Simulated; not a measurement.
An input:

```yaml
crystal:
  lattice:
    - [4.9234220624, 0.0, 0.0]
    - [0.0, 4.9234220624, 0.0]
    - [0.0, 0.0, 4.9234220624]
  atoms:
    - { symbol: Ru, position: [0.0, 0.0, 1.0] }
    - { symbol: Ru, position: [0.5, 0.5, 0.5] }
    - { symbol: Ru, position: [0.25, 0.0, 0.5] }
    - { symbol: Ru, position: [0.75, 0.0, 0.5] }
    - { symbol: Ru, position: [0.5, 0.25, 0.0] }
    - { symbol: Ru, position: [0.5, 0.75, 0.0] }
    - { symbol: Ru, position: [1.0, 0.5, 0.25] }
    - { symbol: Ru, position: [1.0, 0.5, 0.75] }
hamiltonian:
  xc: blyp
  pseudopotentials:
    kind: paw
    paw:
      Ru: "pseudopotentials/Ru.paw"
basis:
  ecutwfc: 420
  fft_grid_basis: typed
kpoints:
  mp_grid: { grid: [7, 7, 7], shift: [0, 0, 0] }
magnetization:
  spin_polarized: false
scf:
  occupations: { method: fermi_dirac, width: 0.1 }
```

Output

```
Engine: dft, aarch64-unknown-linux-gnu
Pseudopotentials: kind: paw
Pseudopotential: Ru, paw, valence charge 16, recommended cutoff 420 eV (normal) 
Functional definition: BLYP
  parameter beta = 0.0042
  parameter a = 0.04918
  parameter b = 0.132
  parameter c = 0.2533
  parameter d = 0.349
  exchange = b88_x(beta = beta)
  correlation = lyp_c(a = a, b = b, c = c, d = d)
Crystal: 8 atoms, lattice volume = 119.344 Å³
Basis set: ecut = 420 eV, 2325 PW (Γ), exchange–correlation on 72×72×72 points (8 copies of the dense FFT grid, shifted against one another)
Bands: 77, of which v1, the nominal top of the filled ones, is band 64 counted from 1 (63 counted from 0)
Symmetry: 48 space group operations
Space group: Pm-3n (ITA 223), of the structure as read, at distance tolerance 4.9e-5 Å
k-points: 20 of 343
Non-local potential: Ru, projectors of the file, l = 0: 3, l = 1: 2, l = 2: 2, l = 3: 1
PAW form: soft (Blöchl's): semilocal exchange-correlation on the pseudo side does not see the compensation charge
PAW frozen core: Ru, regenerated for the run's functional, and the local potential with it (the file was generated under x = pbe(κ = 0.804, μ = 0.2195149727645171), c = pbe(β = 0.06672455060314922))
PAW one-centre angular grid: Ru, 590 points (default); XC on 64 Gauss nodes
Initial density: superposition of atomic densities (neutral atoms: chi_scale 0, normalization atom), corrected by the library's trained network
Initial wavefunctions: pseudopotential atomic-orbital guess
Functional: x = b88, c = lyp
SCF iter   1: F=—  HF=-47136.974431 eV  |F-HF|=—  |Δ(HF+E_count)|=         —  Δρ=1.96e-2  dr2=4.78e-1  ethr=1.77e-3  ⟨swp⟩=5.0  Hψ=4563  notcnv=0
SCF iter   2: F=—  HF=-47136.895783 eV  |F-HF|=—  |Δ(HF+E_count)|=   7.86e-2  Δρ=8.89e-3  dr2=1.04e-1  ethr=3.73e-4  ⟨swp⟩=2.1  Hψ=2132  notcnv=0
SCF iter   3: F=—  HF=-47136.881095 eV  |F-HF|=—  |Δ(HF+E_count)|=   1.47e-2  Δρ=1.95e-3  dr2=2.92e-3  ethr=8.09e-5  ⟨swp⟩=2.0  Hψ=2172  notcnv=0
SCF iter   4: F=—  HF=-47136.881707 eV  |F-HF|=—  |Δ(HF+E_count)|=   6.12e-4  Δρ=2.41e-4  dr2=4.57e-5  ethr=2.28e-6  ⟨swp⟩=2.5  Hψ=2827  notcnv=0
SCF iter   5: F=—  HF=-47136.881756 eV  |F-HF|=—  |Δ(HF+E_count)|=   4.87e-5  Δρ=5.72e-5  dr2=3.49e-6  ethr=3.57e-8  ⟨swp⟩=2.0  Hψ=2417  notcnv=0
SCF iter   6: F=—  HF=-47136.881757 eV  |F-HF|=—  |Δ(HF+E_count)|=   8.39e-7  Δρ=1.45e-5  dr2=1.62e-7  ethr=2.73e-9  ⟨swp⟩=2.0  Hψ=2031  notcnv=0
SCF iter   7: F=-47136.881757 eV  HF=-47136.881757 eV  |F-HF|=3.64e-9  |Δ(HF+E_count)|=   1.40e-8  Δρ=2.90e-6  dr2=7.37e-9  ethr=7.81e-11  ⟨swp⟩=2.0  Hψ=2916  notcnv=0
SCF 1 converged in 7 iterations: F = -47136.881757 eV  dr2 = 7.37e-9
SCF converged after 7 iterations
Free energy (F): -47136.881757 eV
Harris-Foulkes:  -47136.881757 eV  (|F-HF|=3.64e-9)
Internal energy: -47136.489582 eV  (E = F + TS)
E sigma→0 (E₀):  -47136.685669 eV
Entropy (-TS):   -0.392175 eV (-49.022 meV/atom)
Fermi energy:    21.564580 eV
--- Per-component energies (eV) ---
  E_band       = -647.125800
  E_kinetic    = 4107.422891
  E_local      = -10965.344136  (includes V_loc(G=0)·N_el)
  E_nonlocal   = 2752.532391
  E_hartree    = 3547.785312
  E_xc         = -1491.710680
  E_vxc        = -1869.021267  (∫ρ·V_xc dr)
  E_paw        = -27826.829492  (= ΣΔE_a)
  E_vpaw       = -1768.289784  (= ΣTr[D̂ρ^β])
  E_aug_tail   = -0.001563  (compensation charges beyond the density's cutoff)
  E_ewald      = -17261.056903
  E_core_change = 0.712598  (= ΣΔE_core)
  E_smearing   = -0.392175  (= −TS)
  E_closure    = -0.000000  (closes the sum)
  Σ components = -47136.881757   (vs F -47136.881757, Δ=0.00e0)
```

Command:

```sh
dft run input.yaml --threads 4 --pin off --max-ram 8192MiB --backend cpu --events-out ev --progress --plain --runs-dir out
```

On 4 threads of Arm Neoverse V2 (shared host) this took about 2 s of wall time and 7.2 s of CPU time, with 0.54 GiB at the peak.
